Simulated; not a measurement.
## Li5Ge2N: rattling a relaxed structure

The cell was found from a structure generator's guess, not taken from experiment.

Theory: DFT PBE, scalar-relativistic, plane waves, PAW. Cutoff 420 eV; k points 8×10×4 on the computed 8-atom cell (Γ-centred); Gaussian smearing, width 0.10 eV; no spin polarisation.

The cell below (8 atoms, space group Pm (No. 6)) is relaxed within its symmetry.

```
CELL_PARAMETERS angstrom
4.67872 0.00000 -0.01730
0.00000 2.95100 0.00000
-1.33213 0.00000 8.45542
ATOMIC_POSITIONS crystal
Li 0.84271 0.00000 0.33519
Li 0.13400 0.50000 0.92698
Li 0.36423 0.50000 0.44152
Li 0.46338 0.00000 0.71665
Li 0.73756 0.00000 0.04645
Ge 0.92641 0.50000 0.62148
Ge 0.28460 0.00000 0.17588
N 0.00311 0.50000 0.15385
```

For the test it was strained at random (σ = 1.5 % a component), the atoms were moved at random (σ = 0.10 Å), and all was relaxed again on a coarse 8×6×4 mesh (in the run’s order of axes) with 0.20 eV smearing, with no symmetry imposed.

Task: Is the structure stable against such a distortion?

Result: It doesn't return. The energy falls by 48 meV/atom on that mesh, the volume changes by -2.1 %, and the end has space group Cm (No. 8) at a loose tolerance. Relaxed again on a 12×12×4 mesh with 0.10 eV smearing, the new structure lies 57 meV/atom below the first (mesh in the axes of the run's cell; the cell below is made exact in the group named). Space group Cm (No. 8), monoclinic, a = 9.644 Å, b = 2.969 Å, c = 7.990 Å, β = 93.6°. Li on its first site has 1 N at 2.00 Å, 3 Li at 2.69–2.73 Å, 3 Ge at 2.72–2.88 Å and 4 Li at 2.94–2.97 Å; Li on its second site has 1 N at 2.03 Å, 4 Ge at 2.69–2.70 Å and 7 Li at 2.75–2.97 Å; around Ge on its first site lie 8 Li at 2.69–2.76 Å, 2 Li at 2.95–3.09 Å and 2 Ge at 2.97 Å; N is surrounded by 2 Ge at 1.95 Å, 4 Li at 2.00–2.05 Å, 2 N at 2.97 Å and 1 Li at 3.04 Å; 4 more sites not described.

```cif
data_structure
_symmetry_space_group_name_H-M 'Cm'
_symmetry_Int_Tables_number 8
_cell_length_a 9.6439
_cell_length_b 2.9694
_cell_length_c 7.9898
_cell_angle_alpha 90.000
_cell_angle_beta 93.560
_cell_angle_gamma 90.000
_cell_volume 228.36
loop_
_atom_site_label
_atom_site_type_symbol
_atom_site_symmetry_multiplicity
_atom_site_Wyckoff_symbol
_atom_site_fract_x
_atom_site_fract_y
_atom_site_fract_z
_atom_site_occupancy
Li1 Li 2 a 0.26845 0.50000 0.65684 1
Li2 Li 2 a 0.11635 0.50000 0.11054 1
Li3 Li 2 a 0.00285 0.50000 0.53041 1
Li4 Li 2 a 0.40475 0.50000 0.25616 1
Li5 Li 2 a 0.30330 0.00000 0.94303 1
Ge1 Ge 2 a 0.20038 0.00000 0.37802 1
Ge2 Ge 2 a 0.03595 0.00000 0.83871 1
N1 N 2 a 0.16694 0.50000 0.86829 1
```

Wall times with 8 atoms in the input, where recorded: PBE single point, 7.9 s; PBE cell relaxation (3 runs), 87 s to 3.2 min each. They ran on one thread of AMD EPYC 9R45 (Zen 5). Launch command: `dft run input.yaml --threads 1 --pin off --max-ram 2560MiB --backend cpu --events-out ev --progress --plain --runs-dir out`. This isn't a like-for-like benchmark. The hosts were shared, so the times are rough. The program was a development build.
